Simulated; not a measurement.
# ScAu2: a single-point run

Wanted: a converged single-point run for ScAu2, and a check of what comes out. The structure is shown as the input types it.

Method: DFT, PBE, PAW with the program's default frozen-core files, scalar-relativistic.

1 further run of the same task is left out (it didn't finish).

### 1 The structure to begin with

It takes space group I4/mmm (No. 139, tetragonal). Conventional cell: a = 3.568 Å, b = 3.568 Å, c = 8.822 Å, α = 90.00°, β = 90.00°, γ = 90.00°. Sc (site symmetry 4/mmm) has 10 Au at 2.90 to 2.97 Å as nearest neighbours. Au (site symmetry 4mm) has 5 Au at 2.88 to 2.95 Å and 5 Sc at 2.90 to 2.97 Å as nearest neighbours.

Structure file:

```xyz
3
Lattice="-1.7840 1.7840 4.4111 1.7840 -1.7840 4.4111 1.7840 1.7840 -4.4111" Properties=species:S:1:pos:R:3 pbc="T T T"
Sc    0.0000    0.0000    0.0000
Au    0.0000    0.0000    5.8489
Au    0.0000    0.0000    2.9732
```

### 2 Running it

input.yaml

```yaml
crystal:
  lattice:
    - [-1.7840220448, 1.7840220448, 4.4110620389]
    - [1.7840220448, -1.7840220448, 4.4110620389]
    - [1.7840220448, 1.7840220448, -4.4110620389]
  atoms:
    - { symbol: Sc, position: [0.0, 0.0, 0.0] }
    - { symbol: Au, position: [0.6629825165, 0.6629825165, 0.0] }
    - { symbol: Au, position: [0.3370174835, 0.3370174835, 0.0] }
kpoints:
  mp_grid: { grid: [1, 1, 1] }
scf:
  occupations: { method: fermi_dirac, width: 0.05 }
  max_iter: 100
hamiltonian:
  xc: pbe
  pseudopotentials: { kind: paw }
output:
  forces: true
  stress: true
  eigenvalues: true
  efg: { contact_densities: true }
  populations: true
```

On the command line:

```console
$ dft run input.yaml --threads 2 --pin off --max-ram 6144MiB --backend cpu --events-out ev --progress --plain --runs-dir out
```

What happens when this is run?

This run ends as converged, with warnings (gradients without spin orbit). It gives a largest force of 2.6 eV/Å, which is large; a structure far from rest gives such values too, whatever the setting.

The suspect setting: kpoints.mp_grid.grid is [1, 1, 1]. One k-point can't sample the Brillouin zone of so small a cell.

The test: set kpoints.mp_grid.grid to [14, 14, 14].

Of two timed runs behind this (inputs of 3 atoms), the shorter took 1.5 s of wall time and the longer 9.4 s, on 2 threads of Arm Neoverse V2. The hosts were shared with other jobs. The program was a development build.
